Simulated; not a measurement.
**NaCl(001) slab, 2 layers: phonons and vibrational spectra**

Task: relax NaCl(001) slab, 2 layers, then find its harmonic phonons.

Calculated with an electronic-structure code; DFT PBEsol, scalar-relativistic, plane waves, PAW; PAW set soft_1.

### Step 1. Set-up

The cell holds 4 atoms: 2 Cl and 2 Na. Cell: a = 3.988 Å, b = 3.988 Å, c = 15.820 Å, α = 90.0°, β = 90.0°, γ = 90.0°. Vacuum lies along c.

### Step 2. Relaxation

Harmonic phonons are second derivatives at a point where the forces vanish, and they are wanted at zero stress, so atoms and cell are relaxed first.

The program solves this slab on a cell height of its own, 29.4 Å, in place of the one typed.

input.yaml reads:

```yaml
crystal:
  lattice:
    - [2.82, 2.82, 0.0]
    - [-2.82, 2.82, 0.0]
    - [0.0, 0.0, 15.82]
  atoms:
    - { symbol: Cl, position: [0.5, 0.5, 0.410872] }
    - { symbol: Cl, position: [0.0, 0.0, 0.589128] }
    - { symbol: Na, position: [0.0, 0.0, 0.410872] }
    - { symbol: Na, position: [0.5, 0.5, 0.589128] }
  periodic: [true, true, false]
kpoints:
  mp_grid: { grid: [6, 6, 1] }
hamiltonian:
  xc: pbesol
  pseudopotentials: { kind: paw, paw: { folder: soft_1 }, xc_functional: pbe }
scf:
  occupations: { method: gaussian, width: 0.02 }
output:
  forces: true
  stress: true
  eigenvalues: true
  write_density: true
  write_potential: true
  elf: true
  volumetric_format: npy
relax:
  adjacent_minimum: "off"
  f_tol: 0.005
  max_steps: 80
  cell: { stress_2d_tol: 0.02 }
```

Command:

```
dft run input.yaml --threads 4 --pin off --max-ram 16384MiB --backend cpu --events-out ev --progress --plain --runs-dir out
```

Numbers of over 12 decimals in the logs are rounded to 6 here.

The program printed:

```text
Warning: crystal.periodic: the lattice vector that does not repeat stood 0.000° off the slab's normal, 15.820 Å along it as the deck builds it. The run solves the slab on a vector along the normal, 29.440 Å long, with every atom where it was (on the deck's vector they left 13.00 Å outside them, and the widest stretch free of ions among them is 2.82 Å). A fractional position that the run reports is one of the run's ce [...]
crystal.periodic: the lattice vector that does not repeat stood 0.000° off the slab's normal, 15.820 Å along it as the deck builds it. The run solves the slab on a vector along the normal, 29.440 Å long, with every atom where it was (on the deck's vector they left 13.00 Å outside them, and the widest stretch free of ions among them is 2.82 Å). A fractional position that the run reports is one of the run's cell, which [...]
Engine: dft, aarch64-unknown-linux-gnu
Pseudopotentials: kind: paw
Pseudopotential: Cl, paw, valence charge 7, recommended cutoff 420 eV (normal), soft_1/Cl.paw
Pseudopotential: Na, paw, valence charge 9, recommended cutoff 420 eV (normal), soft_1/Na.paw
Functional definition: PBEsol
  exchange = pbesol_x
  correlation = pbesol_c
Crystal: 4 atoms, lattice volume = 468.238 Å³
Basis set: ecut = 420 eV, 9163 PW (Γ), exchange–correlation on 54×54×400 points (8 copies of the dense FFT grid, shifted against one another)
Bands: 20, of which v1, the nominal top of the filled ones, is band 16 counted from 1 (15 counted from 0)
Symmetry: 16 space group operations
Space group: P4/nmm (ITA 129), of the structure as read, at distance tolerance 7.8e-5 Å
k-points: 10 of 36
Non-local potential: Cl, projectors of the file, l = 0: 2, l = 1: 2, l = 2: 1
Non-local potential: Na, projectors of the file, l = 0: 3, l = 1: 2, l = 2: 1
PAW form: soft (Blöchl's): semilocal exchange-correlation on the pseudo side does not see the compensation charge
PAW frozen core: Cl, regenerated for the run's functional, and the local potential with it (the file was generated under x = pbe(κ = 0.804, μ = 0.219515), c = pbe(β = 0.066725))
PAW frozen core: Na, regenerated for the run's functional, and the local potential with it (the file was generated under x = pbe(κ = 0.804, μ = 0.219515), c = pbe(β = 0.066725))
PAW one-centre angular grid: Cl, 110 points (default); XC on 64 Gauss nodes
PAW one-centre angular grid: Na, 110 points (default); XC on 64 Gauss nodes
Initial density: superposition of atomic densities (neutral atoms: chi_scale 0, normalization atom)
Initial wavefunctions: pseudopotential atomic-orbital guess
Functional: x = pbesol(κ = 0.804, μ = 0.123457), c = pbesol(β = 0.046)
SCF iter   1: F=—  HF=-5080.912950 eV  |F-HF|=—  |Δ(HF+E_count)|=         —  Δρ=1.25e-2  dr2=2.03e0  ethr=3.10e-3  ⟨swp⟩=12.9  Hψ=1546  notcnv=0
preconditioner: auto → Resta (q_TF=auto, 1.745 Å⁻¹)  ε∞=1.3  [insulator: Δε(μ)=5.977 eV  Ē_g=12.101 eV  σ=0.020 eV  W_gap=1.00  n_scr=44 (ndim 8)  ℏωp=6.9 eV  f_vac=0.734  D(μ)=0.00/eV (n_scr^D=0)  ε∞_Penn≈1.3  vacuum switching on, ρ_ref=1.1e-2 e/Å³]
SCF iter   2: F=—  HF=-5080.211460 eV  |F-HF|=—  |Δ(HF+E_count)|=   7.01e-1  Δρ=4.99e-3  dr2=1.43e-1  ethr=3.10e-3  ⟨swp⟩=3.8  Hψ=455  notcnv=0
SCF iter   3: F=—  HF=-5080.208289 eV  |F-HF|=—  |Δ(HF+E_count)|=   3.17e-3  Δρ=2.07e-3  dr2=2.72e-2  ethr=4.47e-4  ⟨swp⟩=4.1  Hψ=328  notcnv=0
SCF iter   4: F=—  HF=-5080.214493 eV  |F-HF|=—  |Δ(HF+E_count)|=   6.20e-3  Δρ=2.78e-4  dr2=3.02e-4  ethr=8.50e-5  ⟨swp⟩=4.5  Hψ=388  notcnv=0
SCF iter   5: F=—  HF=-5080.214633 eV  |F-HF|=—  |Δ(HF+E_count)|=   1.40e-4  Δρ=8.18e-5  dr2=3.25e-5  ethr=9.42e-7  ⟨swp⟩=3.2  Hψ=472  notcnv=0
SCF iter   6: F=—  HF=-5080.214731 eV  |F-HF|=—  |Δ(HF+E_count)|=   9.77e-5  Δρ=2.94e-5  dr2=3.17e-6  ethr=1.02e-7  ⟨swp⟩=2.5  Hψ=296  notcnv=0
SCF iter   7: F=—  HF=-5080.214734 eV  |F-HF|=—  |Δ(HF+E_count)|=   2.94e-6  Δρ=5.37e-6  dr2=1.30e-7  ethr=9.89e-9  ⟨swp⟩=2.3  Hψ=367  notcnv=0
SCF iter   8: F=-5080.214734 eV  HF=-5080.214734 eV  |F-HF|=7.14e-9  |Δ(HF+E_count)|=   1.61e-7  Δρ=1.02e-6  dr2=3.11e-9  ethr=3.13e-10  ⟨swp⟩=17.9  Hψ=2074  notcnv=0
SCF 1 converged in 8 iterations: F = -5080.214734 eV  dr2 = 3.11e-9
  greatest PAW one-centre occupation: 0.999 electrons in one spin orbital (limit 2), on the Na atom at site 3 (counted from 0), in its partial waves of l = 0
relax step   1: F+E_penalty+E_count = -5080.21473371 eV  Δ(F+E_penalty+E_count) = +0.000e0 eV  max|allowed force component| = 1.899e-1 eV/Å  Δτ_max = 0.0000 Å  P = -1.195 N/m  Ω = 468.238 Å³  fix = [c, alpha, beta]  reactions: c +0.000 N/m  (8 SCF iters, dr2 threshold 1.00e-7 eV, accepted)
Crystal: 4 atoms, lattice volume = 457.926 Å³
Basis set: ecut = 420 eV, 9035 PW (Γ), exchange–correlation on 54×54×400 points (8 copies of the dense FFT grid, shifted against one another)
Initial density: handed on by an earlier stage of this run
Initial wavefunctions: those handed on with the density
iter 1 solved again at ethr=1.17e-4 eV; its pass at ethr=3.10e-3 eV (dr2=3.75e-2 eV) is discarded
SCF iter   1: F=—  HF=-5080.255814 eV  |F-HF|=—  |Δ(HF+E_count)|=         —  Δρ=1.11e-3  dr2=3.37e-2  ethr=1.17e-4  ⟨swp⟩=2.3  Hψ=1496  notcnv=0
preconditioner: auto → Resta (q_TF=auto, 1.751 Å⁻¹)  ε∞=1.4  [insulator: Δε(μ)=5.149 eV  Ē_g=11.071 eV  σ=0.020 eV  W_gap=1.00  n_scr=44 (ndim 8)  ℏωp=6.9 eV  f_vac=0.778  D(μ)=0.00/eV (n_scr^D=0)  ε∞_Penn≈1.4  vacuum switching on, ρ_ref=8.9e-3 e/Å³]
SCF iter   2: F=—  HF=-5080.250460 eV  |F-HF|=—  |Δ(HF+E_count)|=   5.35e-3  Δρ=7.13e-4  dr2=3.09e-3  ethr=1.05e-4  ⟨swp⟩=3.1  Hψ=334  notcnv=0
SCF iter   3: F=—  HF=-5080.251472 eV  |F-HF|=—  |Δ(HF+E_count)|=   1.01e-3  Δρ=2.26e-4  dr2=4.41e-4  ethr=9.66e-6  ⟨swp⟩=3.6  Hψ=360  notcnv=0
SCF iter   4: F=—  HF=-5080.251706 eV  |F-HF|=—  |Δ(HF+E_count)|=   2.34e-4  Δρ=6.85e-5  dr2=1.43e-5  ethr=1.38e-6  ⟨swp⟩=3.8  Hψ=432  notcnv=0
SCF iter   5: F=—  HF=-5080.251757 eV  |F-HF|=—  |Δ(HF+E_count)|=   5.09e-5  Δρ=2.06e-5  dr2=2.79e-6  ethr=4.47e-8  ⟨swp⟩=2.9  Hψ=398  notcnv=0
SCF iter   6: F=-5080.251756 eV  HF=-5080.251756 eV  |F-HF|=1.62e-7  |Δ(HF+E_count)|=   7.19e-7  Δρ=6.00e-6  dr2=2.50e-7  ethr=1.25e-9  ⟨swp⟩=15.6  Hψ=2011  notcnv=0
SCF 2 converged in 6 iterations: F = -5080.251756 eV  dr2 = 2.50e-7
relax step   2: F+E_penalty+E_count = -5080.25175623 eV  Δ(F+E_penalty+E_count) = -3.702e-2 eV  max|allowed force component| = 1.224e-1 eV/Å  Δτ_max = 0.1290 Å  P = -0.798 N/m  Ω = 457.926 Å³  energy of the carried Pulay correction = +5.168e-5 eV  fix = [c, alpha, beta]  reactions: c +0.000 N/m  (6 SCF iters, dr2 threshold 4.00e-7 eV, accepted)
Crystal: 4 atoms, lattice volume = 449.265 Å³
Basis set: ecut = 420 eV, 8875 PW (Γ), exchange–correlation on 54×54×400 points (8 copies of the dense FFT grid, shifted against one another)
iter 1 solved again at ethr=4.54e-5 eV; its pass at ethr=3.10e-3 eV (dr2=1.45e-2 eV) is discarded
SCF iter   1: F=—  HF=-5080.272582 eV  |F-HF|=—  |Δ(HF+E_count)|=         —  Δρ=6.99e-4  dr2=1.37e-2  ethr=4.54e-5  ⟨swp⟩=3.4  Hψ=1416  notcnv=0
preconditioner: auto → Resta (q_TF=auto, 1.757 Å⁻¹)  ε∞=1.4  [insulator: Δε(μ)=5.232 eV  Ē_g=11.241 eV  σ=0.020 eV  W_gap=1.00  n_scr=44 (ndim 8)  ℏωp=7.0 eV  f_vac=0.775  D(μ)=0.00/eV (n_scr^D=0)  ε∞_Penn≈1.4  vacuum switching on, ρ_ref=9.2e-3 e/Å³]
SCF iter   2: F=—  HF=-5080.268345 eV  |F-HF|=—  |Δ(HF+E_count)|=   4.24e-3  Δρ=3.59e-4  dr2=5.04e-4  ethr=4.29e-5  ⟨swp⟩=3.0  Hψ=328  notcnv=0
SCF iter   3: F=—  HF=-5080.268174 eV  |F-HF|=—  |Δ(HF+E_count)|=   1.71e-4  Δρ=1.39e-4  dr2=9.52e-5  ethr=1.58e-6  ⟨swp⟩=2.3  Hψ=294  notcnv=0
SCF iter   4: F=—  HF=-5080.268190 eV  |F-HF|=—  |Δ(HF+E_count)|=   1.66e-5  Δρ=3.45e-5  dr2=5.48e-6  ethr=2.97e-7  ⟨swp⟩=2.2  Hψ=308  notcnv=0
SCF iter   5: F=—  HF=-5080.268190 eV  |F-HF|=—  |Δ(HF+E_count)|=   4.85e-7  Δρ=1.68e-5  dr2=1.45e-6  ethr=1.71e-8  ⟨swp⟩=2.8  Hψ=341  notcnv=0
SCF iter   6: F=-5080.268189 eV  HF=-5080.268190 eV  |F-HF|=1.35e-7  |Δ(HF+E_count)|=   3.85e-7  Δρ=5.93e-6  dr2=1.82e-7  ethr=1.25e-9  ⟨swp⟩=16.2  Hψ=1841  notcnv=0
SCF 3 converged in 6 iterations: F = -5080.268189 eV  dr2 = 1.82e-7
relax step   3: F+E_penalty+E_count = -5080.26818941 eV  Δ(F+E_penalty+E_count) = -1.643e-2 eV  max|allowed force component| = 5.155e-2 eV/Å  Δτ_max = 0.0552 Å  P = -0.316 N/m  Ω = 449.265 Å³  energy of the carried Pulay correction = +9.599e-5 eV  fix = [c, alpha, beta]  reactions: c +0.000 N/m  (6 SCF iters, dr2 threshold 4.00e-7 eV, accepted)
[...]
relax step   4: F+E_penalty+E_count = -5080.27230394 eV  Δ(F+E_penalty+E_count) = -4.115e-3 eV  max|allowed force component| = 1.273e-2 eV/Å  Δτ_max = 0.0296 Å  P = -0.061 N/m  Ω = 443.568 Å³  energy of the carried Pulay correction = +1.256e-4 eV  fix = [c, alpha, beta]  reactions: c +0.000 N/m  (7 SCF iters, dr2 threshold 1.66e-7 eV, accepted)
[...]
relax step   5: F+E_penalty+E_count = -5080.27247650 eV  Δ(F+E_penalty+E_count) = -1.726e-4 eV  max|allowed force component| = 1.230e-3 eV/Å  Δτ_max = 0.0060 Å  P = -0.010 N/m  Ω = 442.423 Å³  energy of the carried Pulay correction = +1.316e-4 eV  fix = [c, alpha, beta]  reactions: c +0.000 N/m  (5 SCF iters, dr2 threshold 1.01e-8 eV, accepted)
Initial wavefunctions: pseudopotential atomic-orbital guess (no wavefunctions were taken with the density)
iter 1 solved again at ethr=1.65e-6 eV; its pass at ethr=3.10e-3 eV (dr2=5.29e-4 eV) is discarded
SCF iter   1: F=—  HF=-5080.272519 eV  |F-HF|=—  |Δ(HF+E_count)|=         —  Δρ=1.26e-5  dr2=9.47e-8  ethr=1.65e-6  ⟨swp⟩=4.7  Hψ=2170  notcnv=0
eigensolver tolerance schedule: the retry pair's looser diagonalisation over-reported the residual by 5586.62 of it (diagonalisation noise at an unbounded share of the residual, at the tolerance the schedule requests for it); recorded, not acted on — ethr = c·dr2/N_el stays at c = 1.0e-1
preconditioner: auto → Resta (q_TF=auto, 1.761 Å⁻¹)  ε∞=1.4  [insulator: Δε(μ)=5.206 eV  Ē_g=11.203 eV  σ=0.020 eV  W_gap=1.00  n_scr=44 (ndim 8)  ℏωp=7.1 eV  f_vac=0.774  D(μ)=0.00/eV (n_scr^D=0)  ε∞_Penn≈1.4  vacuum switching on, ρ_ref=9.1e-3 e/Å³]
SCF iter   2: F=—  HF=-5080.272340 eV  |F-HF|=—  |Δ(HF+E_count)|=   1.79e-4  Δρ=6.68e-6  dr2=3.88e-8  ethr=2.96e-10  ⟨swp⟩=4.5  Hψ=596  notcnv=0
SCF iter   3: F=—  HF=-5080.272340 eV  |F-HF|=—  |Δ(HF+E_count)|=   5.98e-8  Δρ=2.45e-6  dr2=4.71e-9  ethr=1.21e-10  ⟨swp⟩=3.0  Hψ=396  notcnv=0
SCF iter   4: F=—  HF=-5080.272340 eV  |F-HF|=—  |Δ(HF+E_count)|=   1.32e-8  Δρ=4.09e-7  dr2=3.88e-10  ethr=1.47e-11  ⟨swp⟩=3.0  Hψ=397  notcnv=0
SCF iter   5: F=—  HF=-5080.272340 eV  |F-HF|=—  |Δ(HF+E_count)|=  2.85e-10  Δρ=9.22e-8  dr2=3.92e-11  ethr=1.21e-12  ⟨swp⟩=3.0  Hψ=395  notcnv=0
SCF iter   6: F=-5080.272340 eV  HF=-5080.272340 eV  |F-HF|=4.46e-11  |Δ(HF+E_count)|=  4.46e-11  Δρ=1.06e-8  dr2=1.18e-13  ethr=1.00e-12  ⟨swp⟩=9.4  Hψ=1319  notcnv=0
SCF 6 converged in 6 iterations: F = -5080.272340 eV  dr2 = 1.18e-13
relax step   6: F+E_penalty+E_count = -5080.27233959 eV  Δ(F+E_penalty+E_count) = +1.369e-4 eV  max|allowed force component| = 1.217e-3 eV/Å  Δτ_max = 0.0000 Å  P = -0.010 N/m  Ω = 442.423 Å³  fix = [c, alpha, beta]  reactions: c +0.000 N/m  stress off target by 9.74e-3 N/m on what of the cell is left free  SCF on the basis re-selected at this cell (its energy is not comparable with the rows above)  (6 SCF iters)
basis re-selected at this cell: Δ(F+E_penalty+E_count) = +1.369e-4 eV, ΔP = +0.000 N/m vs the last step (what re-selecting the basis moved, of the pressure what is left beyond the Pulay correction that the steps carried, after the strain that the cell walked since its last selection, with what the two solves' SCF thresholds leave and, on support functions, any second-order correction that the steps lacked; it is no m [...]
SCF converged after 6 iterations
Free energy (F): -5080.272340 eV
Harris-Foulkes:  -5080.272340 eV  (|F-HF|=4.46e-11)
Internal energy: -5080.272340 eV  (E = F + TS)
E sigma→0 (E₀):  -5080.272340 eV
Fermi energy:    -4.242557 eV
--- Per-component energies (eV) ---
  E_band       = -718.671126
  E_kinetic    = 533.257893
  E_local      = -38411.455323  (includes V_loc(G=0)·N_el)
  E_nonlocal   = 620.812814
  E_hartree    = 18534.083967
  E_xc         = -286.745117
  E_vxc        = -327.729327  (∫ρ·V_xc dr)
  E_paw        = -1850.358985  (= ΣΔE_a)
  E_vpaw       = -201.725387  (= ΣTr[D̂ρ^β])
  E_aug_tail   = 0.000272  (compensation charges beyond the density's cutoff)
  E_ewald      = 15779.865886
  E_core_change = 0.266252  (= ΣΔE_core)
  E_smearing   = -0.000000  (= −TS)
  E_closure    = 0.000000  (closes the sum)
  Σ components = -5080.272340   (vs F -5080.272340, Δ=0.00e0)
--- Forces (eV/Å), atoms counted from 1 ---
  atom   1  Cl     0.00000000     0.00000000    -0.00092872
  atom   2  Cl     0.00000000     0.00000000     0.00092872
  atom   3  Na    -0.00000000     0.00000000     0.00121740
  atom   4  Na    -0.00000000    -0.00000000    -0.00121740
  max |Σ_I F_I| component: 2.17e-19 eV/Å
--- 2D stress c σ (N/m, compression-positive) ---
       -0.009739       0.000000       0.000000
        0.000000      -0.009739       0.000000
        0.000000       0.000000       0.000000
  P = ½ c Tr σ = -0.0097 N/m
--- Band table (eV; the first three rows and the last of 10) ---
  k-point 0: bands = [... 12 lower, -7.1135, -7.1135, -6.8456, -6.8456, -1.6396 (-1.6396°), -0.7667 (-0.7671°), 0.1269, 0.3636]
  k-point 1: bands = [... 12 lower, -7.2072, -7.0846, -7.0023, -6.8511, -1.1471 (-1.1471°), -0.5136 (-0.5141°), 0.4198, 0.6633]
  k-point 2: bands = [... 12 lower, -7.4317, -7.0390, -7.0125, -6.8759, -0.0726 (-0.0727°), 0.0383 (0.0382°), 1.0216, 1.3975]
  k-point 9: bands = [... 12 lower, -7.7443, -7.7443, -7.1598, -7.1598, 0.9489, 0.9489, 1.6975, 1.6975]
  ° read free of the cell's end (the report's vacuum.weakly_bound_levels)
--- Relaxed structure (5 steps of the walk, 5 accepted, 1 SCFs on fresh bases) ---
  F+E_penalty+E_count = -5080.27233959 eV   max|allowed force component| = 1.217e-3 eV/Å   (the final SCF, on the basis selected at the relaxed cell)
  cell:  # Å, volume = 442.4225 Å³
    - [2.741161, 2.741161, 0.0]
    - [-2.741161, 2.741161, 0.0]
    - [0.0, 0.0, 29.440020]
  atoms:
    - { symbol: Cl, position: [0.500000, 0.500000, 0.218828] }
    - { symbol: Cl, position: [0, 0, 0.318536] }
    - { symbol: Na, position: [0, 0, 0.223913] }
    - { symbol: Na, position: [0.500000, 0.500000, 0.313451] }
```

Run time: 12 s. Hardware: 4 threads of Arm Neoverse V1, shared host; peak memory 0.67 GiB; 44 s of CPU time.

Step by step:

| step | energy less that of the first step (eV) | largest force component (eV/Å) | volume (Å³) |
| --- | --- | --- | --- |
| 1 | 0.0000 | 0.1899 | 468.24 |
| 2 | -0.0370 | 0.1224 | 457.93 |
| 3 | -0.0535 | 0.0516 | 449.27 |
| 4 | -0.0576 | 0.0127 | 443.57 |
| 5 | -0.0577 | 0.0012 | 442.42 |
| 6* | -0.0576 | 0.0012 | 442.42 |

Relaxation steps marked * repeat the geometry before them on a plane-wave basis chosen anew for their cell, so energy and pressure can jump there.

The run keeps the 16 symmetry operations that it works with, so distortions that break them were not tested.

| cell as run | before | after | change |
| --- | --- | --- | --- |
| a (Å) | 3.988 | 3.877 | -2.8 % |
| b (Å) | 3.988 | 3.877 | -2.8 % |

The atoms that moved most (Å, along periodic axes as changes of fractional coordinates times the final cell, across vacuum about the mean position):

| atom | dx | dy | dz | length |
| --- | --- | --- | --- | --- |
| Na3 | 0.000 | 0.000 | 0.092 | 0.092 |
| Na4 | 0.000 | 0.000 | -0.092 | 0.092 |
| Cl1 | 0.000 | 0.000 | -0.058 | 0.058 |
| Cl2 | 0.000 | 0.000 | 0.058 | 0.058 |

Final coordinates:

```xyz
4
Lattice="2.7412 2.7412 0.0000 -2.7412 2.7412 0.0000 0.0000 0.0000 29.4400" Properties=species:S:1:pos:R:3
Cl    0.0000    2.7412    6.4423
Cl    0.0000    0.0000    9.3777
Na    0.0000    0.0000    6.5920
Na    0.0000    2.7412    9.2280
```

This step gave:

| Quantity | Value |
| --- | --- |
| gap on the k-mesh | 5.206 eV |
| direct gap on mesh | 5.206 eV |
| area per atom | 3.757 Å² |

Valence density in the ac plane at fractional y = 0.000, with atoms of Cl and Na within 0.2 Å of it. It is the smooth field of the valence electrons, not physical close to the nuclei.

Ten steps, logarithmic in the rise over the least value, from '_' (0 e/Å³) to '@' (13 e/Å³), each cell a mean:
```
____________________________
____________________________
____________________________
____________________________
____________________________
____________________________
____________________________
____________________________
____________________________
____________________________
____________________________
____________________________
____________________________
____________________________
____________________________
====--::..__________..::--==
==++++--::..______..::==++++
::::....______________....::
@@%%++..______________::**@@
::..______________________..
____________________________
____________________________
____________________________
____________________________
```
Columns run along a (3.9 Å), rows up along c (29.4 Å). Atoms in or near the plane, at fractional coordinates: Cl at (0.00, 0.32), Na at (0.00, 0.22).

Electrostatic potential energy in the ac plane at fractional y = 0.000, with atoms of Cl and Na within 0.2 Å of it. With pseudopotentials it is smooth inside the atoms' cores, unlike the true potential.

Ten even steps from '_' (-22 eV) to '@' (0 eV), each cell a mean:
```
@@@@@@@@@@@@@@@@@@@@@@@@@@@@
@@@@@@@@@@@@@@@@@@@@@@@@@@@@
@@@@@@@@@@@@@@@@@@@@@@@@@@@@
@@@@@@@@@@@@@@@@@@@@@@@@@@@@
@@@@@@@@@@@@@@@@@@@@@@@@@@@@
@@@@@@@@@@@@@@@@@@@@@@@@@@@@
@@@@@@@@@@@@@@@@@@@@@@@@@@@@
@@@@@@@@@@@@@@@@@@@@@@@@@@@@
@@@@@@@@@@@@@@@@@@@@@@@@@@@@
@@@@@@@@@@@@@@@@@@@@@@@@@@@@
@@@@@@@@@@@@@@@@@@@@@@@@@@@@
@@@@@@@@@@@@@@@@@@@@@@@@@@@@
@@@@@@@@@@@@@@@@@@@@@@@@@@@@
@@@@@@@@@@@@@@@@@@@@@@@@@@@@
@@@@@@@@@@@@@@@@@@@@@@@@@@@@
==++**%%@@@@@@@@@@@@@@%%**++
____..++%%@@@@@@@@@@%%--..__
####%%@@@@@@@@@@@@@@@@%%%%##
____::**%%@@@@@@@@%%##++____
**##%%%%@@@@@@@@@@@@@@%%##**
@@@@@@@@@@@@@@@@@@@@@@@@@@@@
@@@@@@@@@@@@@@@@@@@@@@@@@@@@
@@@@@@@@@@@@@@@@@@@@@@@@@@@@
@@@@@@@@@@@@@@@@@@@@@@@@@@@@
```
Columns run along a (3.9 Å; values clipped at the 3rd and 97th percentile), rows up along c (29.4 Å). Atoms in or near the plane, at fractional coordinates: Cl at (0.00, 0.32), Na at (0.00, 0.22).

(Continued in part 2 of 3.)

[Logs are printed without paths, hosts, clocks, repeated set-up lines and the standing remarks that a program may print on its own settings, such as how far it seeks lower states.]

[Hosts, paths, dates, database ids (printed as entryN), source tags and the programs' standing remarks are cut or masked in the printed files.]
